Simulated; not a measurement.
Computed with DFT PBE, scalar-relativistic, plane waves, PAW. Several structures of ReS₃ were relaxed, and the powder pattern of one of them was computed from 10° to 70° in 2θ (λ = 1.5406 Å; lines under 1 % are left out).

Cu Kα1 powder pattern (kinematic, no thermal factors).
2θ (°) (relative intensity): 18.66 (84), 28.14 (6), 31.49 (29), 32.90 (30), 36.85 (100), 37.83 (12), 42.73 (53), 45.13 (38), 46.18 (33), 47.81 (6), 49.23 (28), 50.02 (48), 54.03 (5), 58.19 (9), 58.38 (10), 60.31 (13), 65.73 (12), 66.55 (11), 67.68 (8), 67.85 (8), 68.99 (10), 69.13 (3)

Problem. Which structure gives it?
A. Space group Im-3m (No. 229), cubic, a = 4.923 Å. Re is surrounded by 6 S at 2.46 Å; S has 2 Re at 2.46 Å and 4 S at 2.46 Å.
B. Space group P4/mmm (No. 123), tetragonal, a = 2.839 Å, c = 9.504 Å. Around Re lie 8 S at 2.50 Å and 4 Re at 2.84 Å; S on a site of symmetry 4/mmm has 4 S at 2.84 Å; around S on a site of symmetry 4mm lie 4 Re at 2.50 Å and 5 S at 2.84–2.98 Å.
C. Space group P6_3/mmc (No. 194), hexagonal, a = 9.848 Å, c = 2.860 Å. Re has 6 S at 2.35 Å and 2 Re at 2.86 Å; S is surrounded by 2 Re at 2.35 Å.

Solution. B. Its strongest line, at 2θ = 36.85°, has d = λ/(2 sin θ) = 2.437 Å and is the (1 0 2) reflection of the conventional P4/mmm cell with a = 2.839 Å, c = 9.504 Å. The others have their strongest lines at 25.6° (A); 10.4° (C).

The cells needn't be stable.
